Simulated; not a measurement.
**How an unstable Si3P structure lowers its energy**

Computed with DFT PBE, scalar-relativistic, plane waves, PAW. Settings: cutoff 420 eV, Γ-centred meshes no coarser than 0.19 Å⁻¹ for metals and 0.3 Å⁻¹ for insulators (2π included), Gaussian smearing.

The start was the Cu3Au (L1_2) type (Pm-3m, No. 221), relaxed within its symmetry. A cell of 8 atoms (2 times the primitive one) was then disturbed at random, relaxed without symmetry and relaxed once more on a fine mesh. For metals, differences of a few meV/atom aren't resolved.

Before:

Space group Pm-3m (No. 221). a = 3.886 Å, b = 3.886 Å, c = 3.886 Å, α = 90.00°, β = 90.00°, γ = 90.00°
| atom | site | symmetry | x | y | z |
| --- | --- | --- | --- | --- | --- |
| Si | 3c | 4/mm.m | 0.0000 | 0.5000 | 0.5000 |
| P | 1a | m-3m | 0.0000 | 0.0000 | 0.0000 |

After:

Space group P-1 (No. 2). a = 3.643 Å, b = 4.381 Å, c = 8.326 Å, α = 98.14°, β = 93.85°, γ = 92.77°
| atom | site | symmetry | x | y | z |
| --- | --- | --- | --- | --- | --- |
| Si | 2i | 1 | 0.4930 | 0.1194 | 0.8694 |
| Si | 2i | 1 | 0.4327 | 0.6462 | 0.3885 |
| Si | 1c | -1 | 0.0000 | 0.5000 | 0.0000 |
| Si | 1b | -1 | 0.0000 | 0.0000 | 0.5000 |
| P | 2i | 1 | 0.0674 | 0.2185 | 0.2361 |

**Question.** Is this a distortion of the same structure or a reconstruction, and what lowers the energy?

**Answer.** A reconstruction, from Pm-3m (No. 221) to P-1 (No. 2). Si–Si bonds form, at 2.40 Å where the closest pair was 2.75 Å apart; P–Si bonds form, at 2.36 Å where the closest pair was 2.75 Å apart.

**Question.** What does it gain?

**Answer.** 357 meV/atom, with the volume going from 14.67 to 16.38 Å³/atom. Against the elements the energy goes from 0.59 to 0.23 eV/atom, so the compound stays hypothetical.

Cost: 4 runs of about 18 core-minutes in all, on Arm Neoverse V2 (shared hosts).